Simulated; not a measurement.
All numbers below come from DFT PBE, scalar-relativistic, plane waves, PAW. Settings: cutoff 420 eV, Γ-centred meshes spaced at most about 0.3 Å⁻¹, and about 0.25 Å⁻¹ or finer for metals (2π included), Gaussian smearing. No spin polarisation.

The zero of energy is the elements' standard structures at the same level; no fitted shifts are applied.

These are static total energies at zero pressure. Only the structures computed here compete, so a lower one can exist. Weakly bound directions are ill-defined at this level, which has no dispersion term. These runs have no spin–orbit coupling, which can matter for Te. Kohn–Sham gaps at this level usually fall short of measured ones. The missing spin–orbit coupling can work the other way here. The reference forms of S and Te are held partly by dispersion forces, which this level lacks.

A search for BeTeS3 gave 7 distinct relaxed structures. Coordination counts S atoms around Be and Te (those within 1.25 times the shortest such distance or 1.15 times the sum of covalent radii; a plus sign parts nearer from farther groups; the shortest distance is added where it is long for a bond). Cells relaxed within their symmetry can be saddle points.

Question: What is the best candidate for BeTeS3?

Answer: The one with space group P-6m2 (No. 187), reached from: GaNi3As type (P-6m2). It has a = 3.569 Å, c = 11.813 Å, 26.1 Å³/atom, a gap of 0.55 eV on the mesh. Around Be lie 3 S at 2.06 Å; Te has 6 S at 2.70 Å; S on a site of symmetry 3m is surrounded by 3 Te at 2.70 Å; around S on a site of symmetry -6m2 lie 3 Be at 2.06 Å. Its energy over the elements is −0.122 eV/atom. It lies below the elements, which doesn't yet make it stable against other compounds or structures. An observed structure of this formula, if there is one, may be missing.

```cif
data_structure
_symmetry_space_group_name_H-M 'P-6m2'
_symmetry_Int_Tables_number 187
_cell_length_a 3.5692
_cell_length_b 3.5692
_cell_length_c 11.8130
_cell_angle_alpha 90.000
_cell_angle_beta 90.000
_cell_angle_gamma 120.000
_cell_volume 130.33
loop_
_atom_site_label
_atom_site_type_symbol
_atom_site_symmetry_multiplicity
_atom_site_Wyckoff_symbol
_atom_site_fract_x
_atom_site_fract_y
_atom_site_fract_z
_atom_site_occupancy
Be1 Be 1 b 0.00000 0.00000 0.50000 1
Te1 Te 1 c 0.33333 0.66667 0.00000 1
S1 S 2 i 0.66667 0.33333 0.85208 1
S2 S 1 d 0.33333 0.66667 0.50000 1
```

Question: How much higher is the P-62m structure with 25.5 Å³/atom and coordination Be 12 from 3.5 Å, Te 3+3 (reached from: random cell)?

Answer: 1.07 eV/atom. It has no gap on its mesh.

Question: How much higher is the Pm-3m structure with 17.1 Å³/atom and coordination Be 6, Te 12 from 3.1 Å (reached from: KAgF3 type (Cmmm), changed on relaxing)?

Answer: 0.38 eV/atom. It has the cubic perovskite type. It has no gap on its mesh.
